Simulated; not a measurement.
**Kick test of a cell of SbPd**

The cell was reached from a generator's guess, though it ends in a space group that the part of the Crystallography Open Database at hand lists for this formula.

These are results of an electronic-structure code, DFT PBE, scalar-relativistic, plane waves, PAW, not measurements. Plane waves to 420 eV, a k mesh through Γ of 12×12×6 on the computed 4-atom cell and Gaussian smearing (0.10 eV); no spin polarisation.

The cell below (4 atoms, space group P6_3/mmc (No. 194)) is relaxed within its symmetry.

```
Sb Pd
1.0
     4.14176    0.00000    0.00000
    -2.07088    3.58687    0.00000
     0.00000    0.00000    5.68878
Sb Pd
2 2
Direct
  0.33333 0.66667 0.75000
  0.66667 0.33333 0.25000
  0.00000 0.00000 0.00000
  0.00000 0.00000 0.50000
```

For the test a repeat of it with 8 atoms (edges 4.14, 4.14, 11.38 Å) was strained at random (σ = 1.5 % a component), the atoms were moved at random (σ = 0.05 Å), and all was relaxed again on a coarse 6×6×2 mesh (in the run’s order of axes) with 0.20 eV smearing, with no symmetry imposed.

Spin–orbit coupling, which can matter for Sb, is left out.

Q: What happens?

A: It returns, within 1 meV/atom of the unmoved cell on that mesh and with the same symmetry when read at 0.1 Å. No instability shows in this cell; modes of other wave vectors, which need another repeat, aren't tested.

Wall time of the runs, where recorded: PBE single point (8 atoms), 19 s; PBE cell relaxation (2 runs, 4 to 8 atoms), 2.5 to 6.5 min each. They ran on one thread of Intel Xeon at 2.5 GHz (Skylake/Cascade Lake). The times give a sense of scale, and aren't a controlled comparison. The hosts were shared, so the times are rough. The program was a development build.
